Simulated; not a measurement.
Level of theory: DFT PBE, scalar-relativistic, plane waves, PAW. Settings: cutoff 420 eV, Γ-centred meshes spaced at most about 0.3 Å⁻¹, and about 0.25 Å⁻¹ or finer for metals (2π included), Gaussian smearing. No spin polarisation.

Temperature and zero-point effects are left out.

Question: Which of these relaxed structures of SnS5 is the lowest in energy?
A.

```
Sn S
1.0
     6.56425    0.00000    0.00000
    -3.28212    5.68480    0.00000
     0.00000    0.00000    3.27550
Sn S
1 5
Direct
  0.00000 0.00000 0.00000
  0.33333 0.66667 0.00000
  0.66667 0.33333 0.00000
  0.50000 0.00000 0.50000
  0.50000 0.50000 0.50000
  0.00000 0.50000 0.50000
```

B.

```
Sn S
1.0
     3.48876    0.00000    0.00000
    -1.74438    3.02135    0.00000
     0.00000    0.00000   13.83343
Sn S
1 5
Direct
  0.66667 0.33333 0.00000
  0.00000 0.00000 0.88212
  0.66667 0.33333 0.61250
  0.00000 0.00000 0.50000
  0.66667 0.33333 0.38750
  0.00000 0.00000 0.11788
```

C.

```
Sn S
1.0
     4.37209    0.00000    0.00000
    -2.18605    3.78634    0.00000
     0.00000    0.00000    6.87507
Sn S
1 5
Direct
  0.00000 0.00000 0.50000
  0.33333 0.66667 0.76195
  0.33333 0.66667 0.23805
  0.66667 0.33333 0.23805
  0.66667 0.33333 0.76195
  0.00000 0.00000 0.00000
```

Answer: B. The next of these, A, lies 206 meV/atom higher. Forms: B P-6m2; A P6/mmm; C P6/mmm. Counting S atoms around Sn (those within 1.25 times the shortest such distance or 1.15 times the sum of covalent radii; a plus sign parts nearer from farther groups; the shortest distance is added where it is long for a bond): B has Sn 6; A has Sn 18 from 3.7 Å; C has Sn 12+2 from 3.1 Å. All come from invented guesses. Even the lowest of the cells shown lies +0.41 eV/atom against the elements.

Weakly bound directions are ill-defined at this level, which has no dispersion term (P-6m2, P6/mmm at 19.0 Å³/atom), and this can change margins and order among such cells. Cells relaxed within their symmetry can be saddle points. Some types were kept out of the candidates beforehand, so the set may lack a known form.
